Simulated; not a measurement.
All numbers below come from an electronic-structure code, DFT PBE, scalar-relativistic, plane waves, PAW. Settings: cutoff 420 eV, Γ-centred meshes spaced at most about 0.3 Å⁻¹, and about 0.25 Å⁻¹ or finer for metals (2π included), Gaussian smearing. No spin polarisation.

All energies are static (0 K, no zero-point motion).

Problem. Order these relaxed structures of Sn2C3 by energy, lowest first, with the energy over the lowest of them.
1.

```
Sn C
1.0
     5.42946    0.00000    0.00000
     0.00000    9.16353    0.00000
     0.00000    0.00000    3.61764
Sn C
4 6
Direct
  0.88029 0.35045 0.00000
  0.11971 0.64955 0.00000
  0.38029 0.14955 0.50000
  0.61971 0.85045 0.50000
  0.50000 0.50000 0.50000
  0.61552 0.37148 0.50000
  0.38448 0.62852 0.50000
  0.00000 0.00000 0.00000
  0.88448 0.87148 0.00000
  0.11552 0.12852 0.00000
```

2.

```
Sn C
1.0
     4.24006    0.00000    0.00000
    -2.12003    3.67200    0.00000
     0.00000    0.00000   14.40310
Sn C
4 6
Cartesian
  0.0000 0.0000 10.0630
  2.1200 1.2240 8.1837
  0.0000 0.0000 4.3401
  0.0000 2.4480 6.2194
  2.8267 0.0000 0.0000
  1.4134 2.4480 0.0000
  -1.4134 2.4480 0.0000
  0.7067 1.2240 0.0000
  -0.7067 1.2240 0.0000
  1.4133 0.0000 0.0000
```

Solution. 2 (0 meV/atom), 1 (727 meV/atom). Forms: cell 2 P-3m1; cell 1 Pnnm. Counting C atoms around Sn (those within 1.25 times the shortest such distance or 1.15 times the sum of covalent radii; a plus sign parts nearer from farther groups; the shortest distance is added where it is long for a bond; a slash parts the counts of unlike sites): cell 2 has Sn 6+6 from 4.6 Å/24 from 6.4 Å; cell 1 has Sn 3. Cell 2 holds C–C nets (shortest 1.41 Å); cell 1 holds C–C units of three or more atoms (shortest 1.33 Å). Both come from invented guesses. Even the lowest of the cells shown lies +0.15 eV/atom against the elements.

No dispersion correction is applied, so the spacing and binding between layers, chains or molecules are poorly described (P-3m1), and this can change margins and order among such cells. Cells relaxed within their symmetry can be saddle points. Some structure types and database cells were kept out of the candidates from the start, so a known form may be missing.
